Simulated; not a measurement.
## PbCl2: start and end of a relaxation

Recipe of this trial structure of PbCl2: random cell by space group and Wyckoff sites (P4mm, No. 99). Lengths were set from tabulated atomic sizes, so they are only a guess.

start.cif

```cif
data_structure
_symmetry_space_group_name_H-M 'P 1'
_symmetry_Int_Tables_number 1
_cell_length_a 4.6855
_cell_length_b 4.6855
_cell_length_c 4.8265
_cell_angle_alpha 90.000
_cell_angle_beta 90.000
_cell_angle_gamma 90.000
_cell_volume 105.96
loop_
_atom_site_label
_atom_site_type_symbol
_atom_site_fract_x
_atom_site_fract_y
_atom_site_fract_z
_atom_site_occupancy
Pb1 Pb 0.00000 0.00000 0.12787 1
Cl1 Cl 0.50000 0.00000 0.06542 1
Cl2 Cl 0.00000 0.50000 0.06542 1
```

Method: DFT PBE, scalar-relativistic, plane waves, PAW. Cutoff 420 eV, Gaussian smearing, Γ-centred meshes. Cell and atoms relax first on a coarse mesh and then on a converged one. In between, the cell is made exact in the group found at 0.06 Å. The steps can't lower the symmetry of their start. No spin polarisation.

end.cif

```cif
data_structure
_symmetry_space_group_name_H-M 'P 1'
_symmetry_Int_Tables_number 1
_cell_length_a 4.8800
_cell_length_b 4.8800
_cell_length_c 3.8735
_cell_angle_alpha 90.000
_cell_angle_beta 90.000
_cell_angle_gamma 90.000
_cell_volume 92.25
loop_
_atom_site_label
_atom_site_type_symbol
_atom_site_fract_x
_atom_site_fract_y
_atom_site_fract_z
_atom_site_occupancy
Pb1 Pb 0.00000 0.00000 0.34731 1
Cl1 Cl 0.50000 0.00000 0.95569 1
Cl2 Cl 0.00000 0.50000 0.95569 1
```

The symmetry stays P4mm (No. 99). The volume per atom shrinks by 12.9 %, from 35.3 to 30.7 Å³. The shortest distance goes from 2.36 Å (Pb–Cl) to 2.87 Å (Pb–Cl). The ratio c/a of the conventional cell changes by a factor of 0.77. The energy falls by about 1.1 eV/atom (the start's value is from the coarse mesh). The end is written in a standard setting, so origin, axes and order of atoms can differ from the start's.

```yaml
Volume_per_atom: 30.75 Å³
Density: 5.01 g/cm³
Formation_energy: −1.072 eV/atom
Gap_on_the_6×6×8_mesh_of_the_3-atom_cell: 1.28 eV
```

Formation energies are uncorrected and refer to the elements' standard structures at the same level (Cl₂ as a molecule). It lies below the elements, which doesn't yet make it stable against other compounds or structures.

The last run used Gaussian smearing of 0.02 eV. These runs have no spin–orbit coupling, which can matter for Pb. A later test with randomly moved atoms led to a structure 60 meV/atom lower, so this end is a saddle point or a shallow minimum. In all, the 3 runs took 54 s on 1 thread of Intel(R) Xeon(R) 6975P-C (Granite Rapids), on a shared host.
